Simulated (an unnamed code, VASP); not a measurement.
# C215N (N_C) in two plane-wave programs

Wanted: the spread between two codes on one cell, functional and k mesh. Of the first pair: The structure shown is the start of the unnamed-code relaxation below; VASP solves that cell, so the two are compared at the walk's first step.

Calculated with the unnamed code; plane waves, with VASP 6.6.1 beside it; HSE06.

### 1. The structure

The cell holds 216 atoms: 215 C and 1 N. Its edges and angles: a = 10.636 Å, b = 10.636 Å, c = 10.636 Å, α = 90.0°, β = 90.0°, γ = 90.0°. It derives from C (C (Fd-3m)). Nearest the centre at fractional (0.417, 0.417, 0.417): N216 at 0.00 Å, C108 at 1.55 Å, C105 at 1.55 Å, C106 at 1.55 Å, C107 at 1.55 Å, C31 at 2.50 Å, C102 at 2.50 Å, C78 at 2.50 Å. The cell carries charge +1.

### 2. The unnamed code: relaxation, HSE06

The unnamed code runs on its default PAW (the set named soft_2) files.

The two programs are compared at the cell with which this relaxation starts, whose forces are those of its first step.

The input, input.yaml:

```yaml
crystal:
  checkpoint: "../qp1.relax.run"
  host: checkpoint
total_charge: 1
basis:
  ecutwfc: 420
  xc_grid: 2
hamiltonian:
  xc: hse06
kpoints:
  mp_grid: { grid: [1, 1, 1] }
scf:
  occupations: { method: fixed }
  max_iter: 100
output:
  forces: true
  charged_corrections:
    epsilon: 5.87
    static_epsilon: 5.87
    defect_position: [0.416667, 0.416667, 0.416667]
relax:
  f_tol: 0.02
  max_steps: 40
  escape_saddle: false
checkpoint:
  read: "../qp1.relax.run"
  write: "../qp1.hrelax.run"
  compress: false
  write_wavefunctions: true
  write_every: 100000
```

On the command line:

```
$ dft run input.yaml --threads 10 --pin off --max-ram 65945MiB --backend cuda --events-out ev --progress --plain --runs-dir out
```

Numbers of over 12 decimals in the logs are rounded to 6 here.

Output:

```text
Warning: the atoms were moved onto the symmetric positions of the space group found under crystal.symmetry.tolerance 1.0e-5 (fractional; no operation is sought that the atoms, as they stand in a round, miss by more than twice it, and no atom is moved by as much as it), and the run uses the moved positions. Before a round's move an operation carried an atom to 9.11e-5 Å from where it should land, the largest such dist [...]
[...]
- { symbol: N, position: [0.416702, 0.416670, 0.416761] }
    - { symbol: C, position: [0.417362, 0.583184, 0.583275] }
    - { symbol: C, position: [0.583216, 0.417330, 0.583275] }
    - { symbol: C, position: [0.583216, 0.583184, 0.417422] }
    - { symbol: C, position: [0.333371, 0.333339, 0.667023] }
    - { symbol: C, position: [0.333349, 0.500031, 0.833500] }
    - { symbol: C, position: [0.500063, 0.333317, 0.833500] }
    - { symbol: C, position: [0.500046, 0.500013, 0.667031] }
    - { symbol: C, position: [0.416707, 0.416674, 0.750281] }
    - { symbol: C, position: [0.416706, 0.583366, 0.916766] }
    - { symbol: C, position: [0.583399, 0.416673, 0.916766] }
    - { symbol: C, position: [0.583485, 0.583453, 0.750190] }
    - { symbol: C, position: [0.333370, 0.666670, 8.738934619536231e-5] }
    - { symbol: C, position: [0.333369, 0.833347, 0.166765] }
    - { symbol: C, position: [0.500288, 0.666555, 0.166885] }
    - { symbol: C, position: [0.500073, 0.833285, 0.000153143] }
    - { symbol: C, position: [0.416602, 0.749894, 0.083541] }
    - { symbol: C, position: [0.416702, 0.916669, 0.250068] }
    - { symbol: C, position: [0.583356, 0.750030, 0.250117] }
    - { symbol: C, position: [0.583382, 0.916661, 0.083420] }
    - { symbol: C, position: [0.333371, 0.666932, 0.333430] }
    - { symbol: C, position: [0.333349, 0.833409, 0.500123] }
    - { symbol: C, position: [0.500046, 0.666939, 0.500105] }
    - { symbol: C, position: [0.500063, 0.833409, 0.333409] }
    - { symbol: C, position: [0.416707, 0.750190, 0.416766] }
[...]
- { symbol: C, position: [0.666772, 0.666740, 0.666831] }
    - { symbol: C, position: [0.666727, 0.833364, 0.833455] }
    - { symbol: C, position: [0.833396, 0.666695, 0.833455] }
    - { symbol: C, position: [0.833396, 0.833364, 0.666786] }
    - { symbol: C, position: [0.750088, 0.750056, 0.750147] }
    - { symbol: C, position: [0.750055, 0.916673, 0.916765] }
    - { symbol: C, position: [0.916706, 0.750023, 0.916765] }
    - { symbol: C, position: [0.916706, 0.916673, 0.750114] }
```

Run time: 21 s. Hardware: 1 × NVIDIA H100 80GB HBM3 with 10 threads of AMD EPYC 7R13 (Zen 3), shared host; peak memory 2.8 GiB.

### 3. VASP: single point, HSE06, start cell, pair 1

The same cell, functional and mesh now go to VASP, with its own data sets.

Lines of VASP's logs that name or quote its potential files are left out.

The run reads the wave functions of an earlier VASP run, which isn't shown here.

The input, INCAR:

```
SYSTEM = C215N
PREC = Accurate
ENCUT = 520
EDIFF = 1E-06
NELM = 100
ISMEAR = 0
SIGMA = 0.01
LREAL = Auto
ALGO = Normal
LHFCALC = .TRUE.
AEXX = 0.25
GGA = PE
HFSCREEN = 0.208
LASPH = .TRUE.
NELECT = 864
NBANDS = 583
PRECFOCK = Fast
LORBIT = 11
LWAVE = .FALSE.
LCHARG = .FALSE.
ISIF = 2
```

The input, POSCAR:

```
C215N
1.0
   10.6361743075      0.0000000000      0.0000000000
    0.0000000000     10.6361743075      0.0000000000
    0.0000000000      0.0000000000     10.6361743075
C N
215 1
Direct
    0.0000086497      0.9999764953      0.0000678816
    0.0000022565      0.1666177094      0.1667090957
[... 9 atom lines left out ...]
    0.1667781054      0.1667459510      0.3331416821
[... 3 atom lines left out ...]
    0.2501947526      0.2501625982      0.4173899253
[... 10 atom lines left out ...]
    0.1667781054      0.3330502959      0.1668373373
[... 3 atom lines left out ...]
    0.2501947526      0.4172985391      0.2502539845
[... 3 atom lines left out ...]
    0.1664232786      0.3333373352      0.5000718159
    0.1664232786      0.4999804296      0.3334287214
    0.0831836687      0.4166773571      0.4167687433
[... 1 atom line left out ...]
    0.2502097016      0.4160558930      0.5832779551
    0.2502097016      0.5831865688      0.4161472793
[... 3 atom lines left out ...]
    0.1667996357      0.5002611697      0.6666560546
[... 14 atom lines left out ...]
    0.1667996357      0.6665646684      0.5003525559
[... 14 atom lines left out ...]
    0.3330824503      0.1667459510      0.1668373373
[... 3 atom lines left out ...]
    0.4173306935      0.2501625982      0.2502539845
[... 3 atom lines left out ...]
    0.3333695836      0.1663911242      0.5000718159
[... 1 atom line left out ...]
    0.5000125841      0.1663911242      0.3334287214
    0.4167095115      0.0831515143      0.4167687433
    0.4160880475      0.2501775472      0.5832779551
[... 1 atom line left out ...]
    0.5832187233      0.2501775472      0.4161472793
[... 9 atom lines left out ...]
    0.3333695836      0.4999804296      0.1664825104
    0.5000125841      0.3333373352      0.1664825104
[... 1 atom line left out ...]
    0.4167095115      0.4166773571      0.0832429005
    0.4160880475      0.5831865688      0.2502689335
    0.5832187233      0.4160558930      0.2502689335
[... 1 atom line left out ...]
    0.3327295979      0.3326974434      0.3327888297
    0.3327757611      0.5006172188      0.5007086050
    0.5006493732      0.3327436066      0.5007086050
    0.5006493732      0.5006172188      0.3328349929
    0.4173521298      0.5831965348      0.5832879211
    0.5832286893      0.4173199754      0.5832879211
    0.5832286893      0.5831965348      0.4174113616
    0.3333742845      0.3333421301      0.6670294972
[... 2 atom lines left out ...]
    0.5000314818      0.4999992334      0.6670415316
    0.4167187253      0.4166865709      0.7503024837
[... 5 atom lines left out ...]
    0.5002933241      0.6665646684      0.1668588675
[... 5 atom lines left out ...]
    0.3333742845      0.6669381109      0.3334335164
[... 1 atom line left out ...]
    0.5000314818      0.6669501453      0.5000906196
[... 1 atom line left out ...]
    0.4167187253      0.7502110975      0.4167779572
[... 3 atom lines left out ...]
    0.3330986215      0.6665696514      0.6666610376
[... 16 atom lines left out ...]
    0.6665968228      0.1667674813      0.5003525559
[... 15 atom lines left out ...]
    0.6665968228      0.5002611697      0.1668588675
[... 6 atom lines left out ...]
    0.6669702653      0.3333421301      0.3334335164
    0.6669822997      0.4999992334      0.5000906196
[... 2 atom lines left out ...]
    0.7502432519      0.4166865709      0.4167779572
[... 19 atom lines left out ...]
    0.6666018058      0.6665696514      0.3331578533
[... 15 atom lines left out ...]
    0.4166936223      0.4166614679      0.4167528542
```

The input, KPOINTS:

```
Automatic mesh
0
Gamma
1 1 1
0 0 0
```

Potentials, in the order of the species: C and N (PBE family, release 64).

On the command line:

```
$ export OMP_NUM_THREADS=3
$ mpirun -np 1 vasp_gam
```

Output:

```text
[banner, memory and clock lines left out]
running    1 mpi-ranks, on    1 nodes
[...]
Offloading initialized ...    1 GPUs detected
[...]
LDA part: xc-table for (Slater+PW92), standard interpolation
 found WAVECAR, reading the header
 POSCAR, INCAR and KPOINTS ok, starting setup
[...]
reading WAVECAR
 the WAVECAR file was read successfully
 initial charge from wavefunction
 entering main loop
       N       E                     dE             d eps       ncg     rms          rms(c)
DAV:   1    -0.228148850927E+04   -0.22815E+04   -0.28487E+01  1220   0.771E+00    0.765E+00
DAV:   2    -0.228158740463E+04   -0.98895E-01   -0.59388E-01  1396   0.966E-01    0.457E+00
DAV:   3    -0.228153103112E+04    0.56374E-01   -0.46296E-02  1348   0.290E-01    0.250E+00
DAV:   4    -0.228151461787E+04    0.16413E-01   -0.13745E-02  1340   0.164E-01    0.133E+00
[...]
DAV:  10    -0.228150824664E+04    0.87090E-05   -0.36136E-06  1085   0.327E-03    0.348E-02
DAV:  11    -0.228150824496E+04    0.16805E-05   -0.12168E-06   852   0.201E-03    0.190E-02
DAV:  12    -0.228150824511E+04   -0.14859E-06   -0.38540E-07   789   0.117E-03
   1 F= -.22815082E+04 E0= -.22815082E+04  d E =-.310128E-19
```

Parts of OUTCAR (step 3):

```text
  FREE ENERGIE OF THE ION-ELECTRON SYSTEM (eV)
  ---------------------------------------------------
  free  energy   TOTEN  =     -2281.5082451119 eV

  energy  without entropy=    -2281.5082451119  energy(sigma->0) =    -2281.50824511
```

The run ends at a pressure of -0.97 GPa, with forces up to 0.082 eV/Å.

### 4. Comparison

Known differences besides the potentials themselves: exact exchange at q = 0 is treated differently, which shows on coarse meshes; VASP keeps PBE cores, the unnamed code makes them for the functional; fixed occupations in the unnamed code, narrow Gaussian smearing in VASP; the cutoff is 420 eV in the unnamed code and 520 eV in VASP (PREC = Accurate, projectors in real space); VASP takes a coarser grid for exact exchange (PRECFOCK = Fast). Total energies have different zeros and are not compared.

The largest component of a force difference here is 15 meV/Å. The cell carries a charge of +1 e against a uniform background, so its pressure also hangs on how the neutralising background is counted, and in a defect's cell a gap may be the spacing between its levels.

### 5. The unnamed code: relaxation, HSE06

This run makes the geometry at which the two programs are then compared.

The structure compared here is the end of the unnamed-code relaxation.

This is the run of step 2 again, met here at its other cell.

### 6. VASP: single point, HSE06, relaxed atoms in a fixed cell, pair 2

The same cell, functional and mesh now go to VASP, with its own data sets.

The run reads the wave functions of an earlier VASP run, which isn't shown here.

INCAR is that of step 3.

The input, POSCAR:

```
C215N
1.0
   10.6361743200      0.0000000000      0.0000000000
    0.0000000000     10.6361743200      0.0000000000
    0.0000000000      0.0000000000     10.6361743200
C N
215 1
Direct
    0.0000226581      0.9999904927      0.0000818776
    0.0000240737      0.1666355370      0.1667269218
[... 9 atom lines left out ...]
    0.1668142124      0.1667820470      0.3331746168
[... 3 atom lines left out ...]
    0.2501912711      0.2501591057      0.4174114377
[... 10 atom lines left out ...]
    0.1668142124      0.3330832320      0.1668734319
[... 3 atom lines left out ...]
    0.2501912711      0.4173200528      0.2502504906
[... 3 atom lines left out ...]
    0.1664416899      0.3333339644      0.5000958253
    0.1664416899      0.5000044404      0.3334253493
    0.0831849534      0.4166685220      0.4167599069
[... 1 atom line left out ...]
    0.2501995127      0.4160166515      0.5832660807
    0.2501995127      0.5831746958      0.4161080364
[... 3 atom lines left out ...]
    0.1668259806      0.5002561369      0.6666468410
[... 14 atom lines left out ...]
    0.1668259806      0.6665554561      0.5003475218
[... 14 atom lines left out ...]
    0.3331153974      0.1667820470      0.1668734319
[... 3 atom lines left out ...]
    0.4173522182      0.2501591057      0.2502504906
[... 3 atom lines left out ...]
    0.3333661298      0.1664095245      0.5000958253
[... 1 atom line left out ...]
    0.5000366058      0.1664095245      0.3334253493
    0.4167006874      0.0831527880      0.4167599069
    0.4160488169      0.2501673473      0.5832660807
[... 1 atom line left out ...]
    0.5832068612      0.2501673473      0.4161080364
[... 9 atom lines left out ...]
    0.3333661298      0.5000044404      0.1665009094
    0.5000366058      0.3333339644      0.1665009094
[... 1 atom line left out ...]
    0.4167006874      0.4166685220      0.0832441729
    0.4160488169      0.5831746958      0.2502587322
    0.5832068612      0.4160166515      0.2502587322
[... 1 atom line left out ...]
    0.3328506293      0.3328184639      0.3329098488
    0.3328634568      0.5005205840      0.5006119689
    0.5005527494      0.3328312914      0.5006119689
    0.5005527494      0.5005205840      0.3329226763
    0.4173624036      0.5831839275      0.5832753123
    0.5832160929      0.4173302382      0.5832753123
    0.5832160929      0.5831839275      0.4174216231
    0.3333711102      0.3333389448      0.6670233203
[... 2 atom lines left out ...]
    0.5000455764      0.5000134110      0.6670305581
    0.4167065791      0.4166744137      0.7502814243
[... 5 atom lines left out ...]
    0.5002883023      0.6665554561      0.1668852001
[... 5 atom lines left out ...]
    0.3333711102      0.6669319355      0.3334303296
[... 1 atom line left out ...]
    0.5000455764      0.6669391732      0.5001047959
[... 1 atom line left out ...]
    0.4167065791      0.7501900394      0.4167657986
[... 3 atom lines left out ...]
    0.3331270014      0.6665613190      0.6666527039
[... 16 atom lines left out ...]
    0.6665876215      0.1667938152      0.5003475218
[... 15 atom lines left out ...]
    0.6665876215      0.5002561369      0.1668852001
[... 6 atom lines left out ...]
    0.6669641009      0.3333389448      0.3334303296
    0.6669713386      0.5000134110      0.5001047959
[... 2 atom lines left out ...]
    0.7502222048      0.4166744137      0.4167657986
[... 19 atom lines left out ...]
    0.6665934844      0.6665613190      0.3331862209
[... 15 atom lines left out ...]
    0.4167019201      0.4166697547      0.4167611395
```

KPOINTS is that of step 3.

Output:

```text
[... set-up lines as in an earlier step ...]
 entering main loop
       N       E                     dE             d eps       ncg     rms          rms(c)
DAV:   1    -0.228148905163E+04   -0.22815E+04   -0.28486E+01  1220   0.771E+00    0.765E+00
DAV:   2    -0.228158797013E+04   -0.98918E-01   -0.59396E-01  1396   0.966E-01    0.457E+00
DAV:   3    -0.228153159826E+04    0.56372E-01   -0.46285E-02  1348   0.290E-01    0.250E+00
DAV:   4    -0.228151518662E+04    0.16412E-01   -0.13747E-02  1340   0.164E-01    0.133E+00
[...]
DAV:  10    -0.228150881551E+04    0.86948E-05   -0.36036E-06  1101   0.327E-03    0.348E-02
DAV:  11    -0.228150881383E+04    0.16817E-05   -0.12164E-06   836   0.201E-03    0.190E-02
DAV:  12    -0.228150881398E+04   -0.14880E-06   -0.38535E-07   789   0.117E-03
   1 F= -.22815088E+04 E0= -.22815088E+04  d E =-.195820E-19
```

Parts of OUTCAR (step 6):

```text
  FREE ENERGIE OF THE ION-ELECTRON SYSTEM (eV)
  ---------------------------------------------------
  free  energy   TOTEN  =     -2281.5088139807 eV

  energy  without entropy=    -2281.5088139807  energy(sigma->0) =    -2281.50881398
```

The run ends at a pressure of -0.97 GPa, with forces up to 0.015 eV/Å.

### 7. Differences

The two programs side by side:

```csv
quantity,unnamed code,VASP,difference
gap on the k mesh (eV),4.894,4.893,0.000
```

The largest component of a force difference here is 14 meV/Å. A gap on the mesh is an upper bound, since the band edges may lie between its points. The cell carries a charge of +1 e against a uniform background, so its pressure also hangs on how the neutralising background is counted, and in a defect's cell a gap may be the spacing between its levels.

### 8. Outcome

```
r.m.s. force difference (single point, HSE06, start cell, pair 1)                            : 6.2 meV/Å
difference in gap on the k mesh (single point, HSE06, relaxed atoms in a fixed cell, pair 2) : 4.1e-4 eV
r.m.s. force difference (single point, HSE06, relaxed atoms in a fixed cell, pair 2)         : 6.1 meV/Å
```

What this shows: The r.m.s. force difference is 6.2 meV/Å (single point, HSE06, start cell, pair 1), within the 12 meV/Å picked in this series as the mark of a large difference. How closely two codes agree says nothing of how well the functional describes the real material.

[Lines on the potential files, build, host, timing and source positions are cut from VASP's logs without a mark.]

[Logs are printed without paths, hosts, clocks, repeated set-up lines and the standing remarks that a program may print on its own settings, such as how far it seeks lower states.]

[Hosts, paths, dates, database ids (printed as entryN), source tags and the programs' standing remarks are cut or masked in the printed files.]

[VASP runs that did not converge can be left out without a line of their own.]
